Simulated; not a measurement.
## A plane-wave run on CaVO3

input.yaml

```yaml
crystal:
  lattice:
    - [3.99319739, 0.0, 0.0]
    - [0.0, 3.99319739, 0.0]
    - [0.0, 0.0, 3.99319739]
  atoms:
    - { symbol: V, position: [0.0, 0.0, 0.0], spin: 1.0 }
    - { symbol: O, position: [0.5, 0.0, 0.0] }
    - { symbol: O, position: [0.0, 0.5, 0.0] }
    - { symbol: O, position: [0.0, 0.0, 0.5] }
    - { symbol: Ca, position: [0.5, 0.5, 0.5] }
kpoints:
  mp_grid: { grid: [6, 6, 6], shift: [0, 0, 0] }
  band_path:
    path:
      - [0.0, 0.0, 0.0]
      - [0.0, 0.5, 0.0]
      - [0.5, 0.5, 0.0]
      - [0.0, 0.0, 0.0]
      - [0.5, 0.5, 0.5]
      - [0.0, 0.5, 0.0]
      - [0.5, 0.5, 0.5]
      - [0.5, 0.5, 0.0]
    npoints: 20
magnetization:
  spin_polarized: true
scf:
  occupations: { method: fermi_dirac }
  lower_state_search: "off"
  max_iter: 200
hamiltonian:
  pseudopotentials: { kind: paw }
  xc: pbe
basis:
  ecutwfc: 420
  fft_grid_basis: typed
output:
  forces: true
  stress: true
  eigenvalues: true
  bader: true
  populations: true
  elf: true
  write_potential: true
  volumetric_format: npy
  dos:
    e_range: [-12, 8]
    de: 0.05
    projected: { site_lists: { Ca: [Ca], O: [O], V: [V] } }
checkpoint:
  read: saved_state
```

Run as

```sh
dft run input.yaml --threads 1 --pin off --max-ram 2560MiB --backend cpu --events-out ev --progress --plain --runs-dir out
```

The run starts from an earlier solution of this cell. Magnetic state (reached from a saved solution, and it need not be the lowest): V1 up.

Parts of the output:

```
SCF iter   1: F=—  Δρ=3.64e-3  dr2=1.29e-3  dr2_m=1.73e-3  M=0.806 μB ∫|m|=0.911 μB
SCF iter   2: F=—  Δρ=2.62e-3  dr2=6.54e-4  dr2_m=9.49e-4  M=0.803 μB ∫|m|=0.907 μB
SCF iter   3: F=—  Δρ=9.68e-4  dr2=2.82e-6  dr2_m=5.37e-4  M=0.800 μB ∫|m|=0.904 μB
SCF iter   4: F=—  Δρ=7.50e-4  dr2=1.72e-6  dr2_m=3.23e-4  M=0.798 μB ∫|m|=0.901 μB
SCF iter   5: F=—  Δρ=5.96e-4  dr2=5.75e-7  dr2_m=2.06e-4  M=0.796 μB ∫|m|=0.898 μB
SCF iter   6: F=—  Δρ=4.89e-4  dr2=4.99e-8  dr2_m=1.39e-4  M=0.794 μB ∫|m|=0.895 μB
SCF iter   7: F=—  Δρ=4.13e-4  dr2=7.72e-8  dr2_m=9.94e-5  M=0.792 μB ∫|m|=0.893 μB
SCF iter   8: F=—  Δρ=3.56e-4  dr2=1.87e-7  dr2_m=7.16e-5  M=0.790 μB ∫|m|=0.891 μB
SCF iter   9: F=—  Δρ=3.10e-4  dr2=2.02e-7  dr2_m=5.51e-5  M=0.789 μB ∫|m|=0.889 μB
SCF iter  10: F=—  Δρ=2.80e-4  dr2=6.55e-7  dr2_m=4.38e-5  M=0.787 μB ∫|m|=0.888 μB
SCF iter  11: F=—  Δρ=2.49e-4  dr2=3.30e-7  dr2_m=3.50e-5  M=0.786 μB ∫|m|=0.886 μB
SCF iter  12: F=—  Δρ=1.66e-4  dr2=5.11e-7  dr2_m=1.50e-5  M=0.782 μB ∫|m|=0.881 μB
SCF iter  13: F=—  Δρ=8.18e-5  dr2=3.04e-6  dr2_m=1.48e-6  M=0.776 μB ∫|m|=0.872 μB
SCF iter  14: F=—  Δρ=2.78e-5  dr2=2.30e-7  dr2_m=2.83e-7  M=0.774 μB ∫|m|=0.869 μB
SCF iter  15: F=-6437.1080 eV  Δρ=4.29e-6  dr2=1.27e-9  dr2_m=9.70e-9  M=0.773 μB ∫|m|=0.868 μB
SCF iter  16: F=-6437.1080 eV  Δρ=1.52e-6  dr2=3.80e-10  dr2_m=1.03e-9  M=0.773 μB ∫|m|=0.868 μB
Magnetization: 0.7730 μB (20.8865 up, 20.1135 down)
Absolute magnetization: 0.8678 μB (∫|ρ↑−ρ↓|, with the PAW one-centre terms)
Spin contamination: 0.0119 ħ² per cell (⟨S²⟩ above its minimum at these occupations)
Per-site moments (μB) at R_I (Å): [(0.6377, 0.8236), (-0.0141, 0.8236), (-0.0141, 0.8236), (-0.0141, 0.8236), (0.0017, 1.1647)]
Free energy (F): -6437.1080 eV
Harris-Foulkes:  -6437.1080 eV  (|F-HF|=8.21e-10)
Internal energy: -6437.0426 eV  (E = F + TS)
E sigma→0 (E₀):  -6437.0753 eV
Entropy (-TS):   -0.0654 eV (-13.072 meV/atom)
Fermi energy:    9.4870 eV
--- Per-component energies (eV) ---
  E_band       = -378.2948
  E_kinetic    = 1127.3066
  E_local      = -2921.0026  (includes V_loc(G=0)·N_el)
  E_nonlocal   = 155.6730
  E_hartree    = 1118.9150
  E_xc         = -487.5297
  E_vxc        = -616.8660  (∫ρ·V_xc dr)
  E_paw        = -2439.9324  (= ΣΔE_a)
  E_vpaw       = -361.2434  (= ΣTr[D̂ρ^β])
  E_aug_tail   = 0.0075  (compensation charges beyond the density's cutoff)
  E_ewald      = -2990.4801
  E_smearing   = -0.0654  (= −TS)
--- Stress (GPa, compression-positive) ---
      -19.5773       0.0000       0.0000
        0.0000     -19.5773       0.0000
        0.0000       0.0000     -19.5773
  P = ⅓ Tr σ = -19.5773 GPa (-195.773 kbar)
--- Löwdin populations: 5 sites ---
  site symbol       q [e]    m [muB]
     0      V     11.7604     0.8238
     1      O      6.8732    -0.0202
     2      O      6.8732    -0.0202
     3      O      6.8732    -0.0202
     4     Ca      8.2914     0.0009
  spilling = 0.0080 (of n_electrons = 41.0000)
--- Bader charges: 5 sites ---
  site symbol  charge [e]  shift [e]    m [muB]
     0      V      2.0604     0.0010     0.7588
     1      O     -1.2323     0.0003     0.0040
     2      O     -1.2323     0.0003     0.0040
     3      O     -1.2323     0.0003     0.0040
     4     Ca      1.6364     0.0000     0.0023
```

Origin: a known structure type with other elements, at an estimated volume, so it need not be a known compound. Caveats: atoms or cell far from equilibrium.

Cost: 29 s on 1 thread of AMD EPYC 9R45 (Zen 5) (shared host), peak memory 0.57 GiB (start from a saved density).
